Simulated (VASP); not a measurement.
# SrTe in VASP: one cell, several levels of theory

Rocksalt SrTe, under -1.0 % strain along z alone is computed at one geometry. Runs: PBE, r2SCAN. The results are then set beside those of the unnamed code for the same cell.

Program: VASP 6.6.1. PAW datasets, plane waves. The values are computed, spin-unpolarised, and not measurements.

## 1. The cell

The cell comes from an earlier relaxation with r2SCAN in another program, then strained, with the atoms relaxed again.

The symmetry is I4/mmm (No. 139, tetragonal); conventional cell a = 4.742 Å, c = 6.640 Å, 37.32 Å³ an atom. Near Sr stand 6 Te at 3.32–3.35 Å; near Te stand 6 Sr at 3.32–3.35 Å.

Coordinates:

```cif
data_structure
_symmetry_space_group_name_H-M 'P 1'
_symmetry_Int_Tables_number 1
_cell_length_a 4.7186
_cell_length_b 4.7186
_cell_length_c 4.7415
_cell_angle_alpha 59.839
_cell_angle_beta 59.839
_cell_angle_gamma 60.322
_cell_volume 74.65
loop_
_atom_site_label
_atom_site_type_symbol
_atom_site_fract_x
_atom_site_fract_y
_atom_site_fract_z
_atom_site_occupancy
Sr1 Sr 0.00000 0.00000 0.00000 1
Te1 Te 0.50000 0.50000 0.50000 1
```

## 2. PBE at this geometry

File INCAR:

```
ENCUT = 520.000000
SIGMA = 0.020000
EDIFF = 1.00e-07
GGA = PE
PREC = Accurate
IBRION = -1
ISIF = 2
ISMEAR = -1
NBANDS = 15
NELM = 120
NSW = 0
LASPH = .TRUE.
LCHARG = .FALSE.
LWAVE = .FALSE.
LREAL = .FALSE.
```

File KPOINTS:

```
KPOINTS created by Atomic Simulation Environment
0
Gamma
6 6 6
0 0 0
```

File KPOINTS_OPT:

```
special points
7
Reciprocal
0.0000000000 0.0000000000 0.0000000000 1
0.5000000000 0.0000000000 0.5000000000 1
0.6250000000 0.2500000000 0.6250000000 1
0.3750000000 0.3750000000 0.7500000000 1
0.5000000000 0.5000000000 0.5000000000 1
0.5000000000 0.2500000000 0.7500000000 1
0.5000000000 0.5000000000 0.0000000000 1
```

File POSCAR:

```
Sr Te
 1.0000000000000000
     0.0000000000000000    3.3527582051999998    3.3202364505999999
     3.3527582051999998    0.0000000000000000    3.3202364505999999
     3.3527582051999998    3.3527582051999998    0.0000000000000000
 Sr  Te
   1   1
Cartesian
  0.0000000000000000  0.0000000000000000  0.0000000000000000
  3.3527582052000007  3.3527582052000007  3.3202364506000008
```

Potentials: the recommended PBE PAW datasets, 16 valence electrons in the neutral cell.

Command:

```bash
mpirun -np 1 vasp_std
```

Standard output, without the iteration lines:

```text
POSCAR found type information on POSCAR SrTe
 POSCAR found :  2 types and       2 ions
 LDA part: xc-table for (Slater+PW92), standard interpolation
 POSCAR, INCAR and KPOINTS ok, starting setup
 FFT: planning ... GRIDC
 FFT: planning ... GRID_SOFT
 FFT: planning ... GRID
 WAVECAR not read
 entering main loop
 Start KPOINTS_OPT (optional k-point list driver)
k-point batch [1-7\7]
```

OSZICAR:

```text
N       E                     dE             d eps       ncg     rms          rms(c)
DAV:   1     0.648561315480E+02    0.64856E+02   -0.69042E+03   900   0.932E+02
DAV:   2    -0.439775951469E+01   -0.69254E+02   -0.64177E+02  1202   0.175E+02
DAV:   3    -0.822774239519E+01   -0.38300E+01   -0.38039E+01  1372   0.346E+01
DAV:   4    -0.835510322032E+01   -0.12736E+00   -0.12731E+00  1235   0.553E+00
DAV:   5    -0.835684931666E+01   -0.17461E-02   -0.17461E-02  1286   0.623E-01    0.148E+01
DAV:   6    -0.825926322439E+01    0.97586E-01   -0.13049E-01  1089   0.209E+00    0.881E+00
DAV:   7    -0.826388749388E+01   -0.46243E-02   -0.16554E-01  1117   0.256E+00    0.107E+00
DAV:   8    -0.826395680868E+01   -0.69315E-04   -0.21303E-02   956   0.702E-01    0.394E-01
DAV:   9    -0.826409029560E+01   -0.13349E-03   -0.88558E-04  1145   0.211E-01    0.193E-01
DAV:  10    -0.826432224349E+01   -0.23195E-03   -0.18114E-04   998   0.792E-02    0.471E-02
DAV:  11    -0.826433601745E+01   -0.13774E-04   -0.11863E-05  1223   0.181E-02    0.428E-02
DAV:  12    -0.826433879306E+01   -0.27756E-05   -0.11364E-05  1012   0.162E-02    0.282E-02
DAV:  13    -0.826433920640E+01   -0.41334E-06   -0.37333E-07  1222   0.363E-03    0.777E-03
DAV:  14    -0.826433929939E+01   -0.92989E-07   -0.64661E-08   779   0.128E-03
   1 F= -.82643393E+01 E0= -.82643393E+01  d E =-.195769E-11
       N       E                     dE             ncg
DAV:   1     0.393423834940E+03   -0.32848E+04      210
DAV:   2    -0.105171915770E+03   -0.49860E+03      287
DAV:   3    -0.130961035294E+03   -0.25789E+02      321
DAV:   4    -0.131681507556E+03   -0.72047E+00      261
DAV:   5    -0.131702058183E+03   -0.20551E-01      291
DAV:   6    -0.131702278967E+03   -0.22078E-03      282
DAV:   7    -0.131702281890E+03   -0.29234E-05      306
DAV:   8    -0.131702281923E+03   -0.32975E-07      219
```

The lines after F= are the extra pass for the points of KPOINTS_OPT, at fixed density; their E is not a total energy.

OUTCAR, selected sections:

```text
k-points           NKPTS =     30   k-points in BZ     NKDIM =     30   number of bands    NBANDS=     15

   NELECT =      16.0000    total number of electrons

   dimension x,y,z NGX =    36 NGY =   36 NGZ =   36
   dimension x,y,z NGXF=    72 NGYF=   72 NGZF=   72

  energy-cutoff  :      520.00
  volume of cell :       74.65
      direct lattice vectors                 reciprocal lattice vectors
     0.000000000  3.352758205  3.320236451    -0.149130945  0.149130945  0.150591684
     3.352758205  0.000000000  3.320236451     0.149130945 -0.149130945  0.150591684
     3.352758205  3.352758205  0.000000000     0.149130945  0.149130945 -0.150591684

 k-points in reciprocal lattice and weights: KPOINTS created by Atomic Simulation Env
   0.00000000  0.00000000  0.00000000       0.005
   0.16666667 -0.00000000  0.00000000       0.037
   0.33333333  0.00000000  0.00000000       0.037
   0.50000000 -0.00000000  0.00000000       0.019
   0.16666667  0.16666667  0.00000000       0.009
   0.33333333  0.16666667  0.00000000       0.037
   0.50000000  0.16666667  0.00000000       0.037
  -0.33333333  0.16666667  0.00000000       0.037
[... 22 more k-points ...]

 E-fermi :   3.2323

 k-point     1 :       0.0000    0.0000    0.0000
  band No.  band energies     occupation
      1     -31.9289      2.00000
      2     -13.9188      2.00000
      3     -13.9188      2.00000
      4     -13.9174      2.00000
      5      -7.1680      2.00000
      6       2.7758      2.00000
      7       2.7758      2.00000
      8       2.7859      2.00000
      9       5.5828      0.00000
     10       6.0373      0.00000
     11       6.0373      0.00000
     12       6.1015      0.00000
     13       6.6744      0.00000
     14       6.7188      0.00000
     15      10.2765      0.00000

 k-point     2 :       0.1667   -0.0000    0.0000
  band No.  band energies     occupation
      1     -31.9278      2.00000
      2     -13.9495      2.00000
      3     -13.9205      2.00000
      4     -13.9191      2.00000
      5      -7.0248      2.00000
      6       1.7558      2.00000
      7       2.4186      2.00000
      8       2.4245      2.00000
      9       5.9218      0.00000
     10       6.3922      0.00000
     11       6.4250      0.00000
     12       6.9644      0.00000
     13       7.3705      0.00000
     14       7.4277      0.00000
     15      11.0941      0.00000

 k-point     3 :       0.3333    0.0000    0.0000
  band No.  band energies     occupation
      1     -31.9258      2.00000
      2     -14.0098      2.00000
      3     -13.9238      2.00000
      4     -13.9214      2.00000
      5      -6.7162      2.00000
      6       0.4833      2.00000
      7       1.8964      2.00000
      8       1.8996      2.00000
      9       6.1876      0.00000
     10       7.2652      0.00000
     11       7.2802      0.00000
     12       8.3966      0.00000
     13       8.8769      0.00000
     14       8.9425      0.00000
     15      10.7917      0.00000

 k-point     4 :       0.5000   -0.0000    0.0000
  band No.  band energies     occupation
      1     -31.9248      2.00000
      2     -14.0392      2.00000
      3     -13.9254      2.00000
      4     -13.9225      2.00000
      5      -6.5475      2.00000
      6      -0.0259      2.00000
      7       1.6876      2.00000
      8       1.6895      2.00000
      9       6.6413      0.00000
     10       7.9216      0.00000
     11       8.0905      0.00000
     12       8.1127      0.00000
     13       9.3950      0.00000
     14       9.4852      0.00000
     15      10.5339      0.00000

 k-point     5 :       0.1667    0.1667    0.0000
  band No.  band energies     occupation
      1     -31.9275      2.00000
      2     -13.9452      2.00000
      3     -13.9273      2.00000
      4     -13.9273      2.00000
      5      -6.9898      2.00000
      6       1.5029      2.00000
      7       2.4674      2.00000
      8       2.4674      2.00000
      9       5.5388      0.00000
     10       6.2394      0.00000
     11       6.8693      0.00000
     12       6.9662      0.00000
     13       6.9662      0.00000
     14       8.6707      0.00000
     15      11.4008      0.00000

 k-point     6 :       0.3333    0.1667    0.0000
  band No.  band energies     occupation
      1     -31.9258      2.00000
      2     -13.9884      2.00000
      3     -13.9332      2.00000
      4     -13.9301      2.00000
      5      -6.7787      2.00000
      6       0.7634      2.00000
      7       1.9319      2.00000
      8       2.0997      2.00000
      9       5.5914      0.00000
     10       7.0241      0.00000
     11       7.4078      0.00000
     12       7.9801      0.00000
     13       8.0594      0.00000
     14       9.4884      0.00000
     15      10.9501      0.00000

 k-point     7 :       0.5000    0.1667    0.0000
  band No.  band energies     occupation
      1     -31.9244      2.00000
      2     -14.0223      2.00000
      3     -13.9376      2.00000
      4     -13.9323      2.00000
      5      -6.5919      2.00000
      6       0.2737      2.00000
      7       1.5306      2.00000
      8       1.7658      2.00000
      9       6.2978      0.00000
     10       7.7318      0.00000
     11       8.2574      0.00000
     12       8.2596      0.00000
     13       8.8002      0.00000
     14       9.2889      0.00000
     15      10.4707      0.00000

 k-point     8 :      -0.3333    0.1667    0.0000
  band No.  band energies     occupation
      1     -31.9248      2.00000
      2     -14.0133      2.00000
      3     -13.9431      2.00000
      4     -13.9256      2.00000
      5      -6.6303      2.00000
      6       0.3646      2.00000
      7       1.6359      2.00000
      8       1.7336      2.00000
      9       6.6958      0.00000
     10       7.3914      0.00000
     11       7.7122      0.00000
     12       8.1142      0.00000
     13       8.3674      0.00000
     14      10.4115      0.00000
     15      10.5118      0.00000

 k-point     9 :      -0.1667    0.1667    0.0000
  band No.  band energies     occupation
      1     -31.9265      2.00000
      2     -13.9760      2.00000
      3     -13.9351      2.00000
      4     -13.9196      2.00000
      5      -6.8517      2.00000
      6       1.0102      2.00000
      7       2.0231      2.00000
      8       2.1165      2.00000
      9       6.3905      0.00000
     10       6.5930      0.00000
     11       6.8057      0.00000
     12       7.2921      0.00000
     13       8.4781      0.00000
     14       8.7761      0.00000
     15      10.9417      0.00000

 k-point    10 :       0.3333    0.3333    0.0000
  band No.  band energies     occupation
      1     -31.9247      2.00000
      2     -13.9862      2.00000
      3     -13.9444      2.00000
      4     -13.9444      2.00000
      5      -6.7591      2.00000
      6       0.7374      2.00000
      7       2.1239      2.00000
      8       2.1239      2.00000
      9       4.7858      0.00000
     10       6.8682      0.00000
     11       7.3253      0.00000
     12       8.5457      0.00000
     13       8.5457      0.00000
     14       9.2336      0.00000
     15      11.5750      0.00000

 k-point    11 :       0.5000    0.3333    0.0000
  band No.  band energies     occupation
      1     -31.9236      2.00000
      2     -13.9968      2.00000
      3     -13.9586      2.00000
      4     -13.9461      2.00000
      5      -6.6786      2.00000
      6       0.7868      2.00000
      7       1.5672      2.00000
      8       1.9334      2.00000
      9       5.1260      0.00000
     10       7.4223      0.00000
     11       7.9450      0.00000
     12       8.4433      0.00000
     13       8.6562      0.00000
     14       8.8568      0.00000
     15      11.0001      0.00000

 k-point    12 :      -0.3333    0.3333    0.0000
  band No.  band energies     occupation
      1     -31.9237      2.00000
      2     -13.9923      2.00000
      3     -13.9763      2.00000
      4     -13.9368      2.00000
      5      -6.6124      2.00000
      6       0.7221      2.00000
      7       1.1777      2.00000
      8       1.7480      2.00000
      9       6.1885      0.00000
     10       7.7850      0.00000
     11       7.8429      0.00000
     12       7.9912      0.00000
     13       9.1006      0.00000
     14       9.1261      0.00000
     15      11.0377      0.00000

[... the tables of k-points 13 to 30 left out ...]

  Total        0.1858770      0.1858770      0.5098982      0.0000000      0.0000000      0.0000000
  in kB        3.9896308      3.9896308     10.9443661      0.0000000      0.0000000      0.0000000
  external PRESSURE =       6.3078759 kB  Pullay stress =       0.0000000 kB

 POSITION                                       TOTAL-FORCE (eV/Angst)
 -----------------------------------------------------------------------------------
      0.00000      0.00000      0.00000         0.000000      0.000000     -0.000000
      3.35276      3.35276      3.32024         0.000000      0.000000      0.000000
 -----------------------------------------------------------------------------------
    total drift:                                0.000000      0.000000      0.000000

  FREE ENERGIE OF THE ION-ELECTRON SYSTEM (eV)
  ---------------------------------------------------
  free  energy   TOTEN  =        -8.2643392994 eV

  energy  without entropy=       -8.2643392994  energy(sigma->0) =       -8.26433930
```

Hardware: 1 MPI rank of Intel Xeon Platinum 8488C, shared host.

The levels at the points of KPOINTS_OPT are read from vasprun.xml.

Band energies at the special points (eV, zero at the top of v, the last band that the electrons fill by count):

| point | v−1 | v | c | c+1 |
| --- | --- | --- | --- | --- |
| Γ | -0.01 | 0.00 | 2.80 | 3.25 |
| X | -0.74 | -0.73 | 1.72 | 3.86 |
| U | -1.74 | -0.95 | 2.80 | 4.89 |
| K | -1.73 | -0.96 | 2.79 | 4.89 |
| L | -1.10 | -1.10 | 3.86 | 5.14 |
| W | -1.55 | -1.49 | 3.89 | 3.89 |

The PBE gap is 1.71 eV and indirect (Γ to (0.50, 0.50, 0.00)), with 2.44 eV as the least direct one. Pressure: 0.63 GPa; the forces vanish within 0.01 eV/Å.

(Continued in part 2 of 2.)

Wall time of the runs with 2 atoms in the input: PBE single point, 35 s; r2SCAN single point, 1.9 min. They ran on one MPI rank of Intel Xeon Platinum 8488C. Each time covers all that its run computed. The machines were shared with other jobs, which can slow a run.
